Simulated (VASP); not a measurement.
# CdSe: training a machine-learned force field on the fly

CdSe, F-43m (no. 216), 24 atoms in the cell. PBE, on-the-fly training of a machine-learned force field; PAW potentials Cd, Se (PBE set).

Ensemble: NpT.

## Input

INCAR.step1:
```
GGA = PE
PREC = Normal
ENCUT = 360
EDIFF = 1E-5
NELM = 60
ALGO = Normal
LREAL = Auto
LASPH = True
ISMEAR = 0
SIGMA = 0.05
ISYM = 0
LWAVE = False
LCHARG = False
IBRION = 0
NSW = 4000
POTIM = 3.0
TEBEG = 108
TEEND = 468
MDALGO = 3
ISIF = 3
LANGEVIN_GAMMA = 10 10
LANGEVIN_GAMMA_L = 10
PMASS = 100
RANDOM_SEED = 719752 0 0
ML_LMLFF = True
ML_MODE = train
KPAR = 2
NCORE = 4
```

INCAR.step2:
```
GGA = PE
PREC = Normal
ENCUT = 360
EDIFF = 1E-5
NELM = 60
ALGO = Normal
LREAL = Auto
LASPH = True
ISMEAR = 0
SIGMA = 0.05
ISYM = 0
LWAVE = False
LCHARG = False
ML_LMLFF = True
ML_MODE = refit
KPAR = 2
NCORE = 4
```

KPOINTS:
```
k-points
0
Monkhorst-Pack
  2 2 1
```

POSCAR:
```
CdSe
1.0
    0.0000000000      6.1405423972      6.1405423972
    6.1405423972      0.0000000000      6.1405423972
    9.2108135958      9.2108135958      0.0000000000
Cd Se
12 12
Direct
    0.0000000000      0.0000000000      0.0000000000
    0.0000000000      0.0000000000      0.3333333333
    0.0000000000      0.0000000000      0.6666666667
    0.0000000000      0.5000000000      0.0000000000
    0.0000000000      0.5000000000      0.3333333333
    0.0000000000      0.5000000000      0.6666666667
    0.5000000000      0.0000000000      0.0000000000
    0.5000000000      0.0000000000      0.3333333333
    0.5000000000      0.0000000000      0.6666666667
    0.5000000000      0.5000000000      0.0000000000
    0.5000000000      0.5000000000      0.3333333333
    0.5000000000      0.5000000000      0.6666666667
    0.1250000000      0.1250000000      0.0833333333
    0.1250000000      0.1250000000      0.4166666667
    0.1250000000      0.1250000000      0.7500000000
    0.1250000000      0.6250000000      0.0833333333
    0.1250000000      0.6250000000      0.4166666667
    0.1250000000      0.6250000000      0.7500000000
    0.6250000000      0.1250000000      0.0833333333
    0.6250000000      0.1250000000      0.4166666667
    0.6250000000      0.1250000000      0.7500000000
    0.6250000000      0.6250000000      0.0833333333
    0.6250000000      0.6250000000      0.4166666667
    0.6250000000      0.6250000000      0.7500000000
```

Commands (each step's output is kept before the next begins):
```
cat potpaw_PBE.64/Cd/POTCAR potpaw_PBE.64/Se/POTCAR > POTCAR
cp INCAR.step1 INCAR
mpirun -np 8 vasp_std > vasp.out
cp ML_ABN ../ML_AB1
cp ML_FFN ../ML_FFB
cp ML_ABN ML_AB
cp INCAR.step2 INCAR
mpirun -np 8 vasp_std > vasp.out
cp ML_FFN ../ML_FF
```

## Result

- Force error on the training data (eV/Å): 0.0179
- Energy error on the training data (eV/atom): 0.00160
- Steps with first-principles forces: 173
- Steps in all: 4000

Stages of the training:

| From (K) | To (K) | Steps | With first-principles forces | Force error (eV/Å) |
|---|---|---|---|---|
| 108 | 468 | 4000 | 173 | 0.0181 |

The force field was trained in 4000 steps, 173 of them with a first-principles calculation.

VASP 6.6.1 took 2917 s on 8 cores (Intel Xeon Platinum 8488C (Sapphire Rapids)), a shared host.
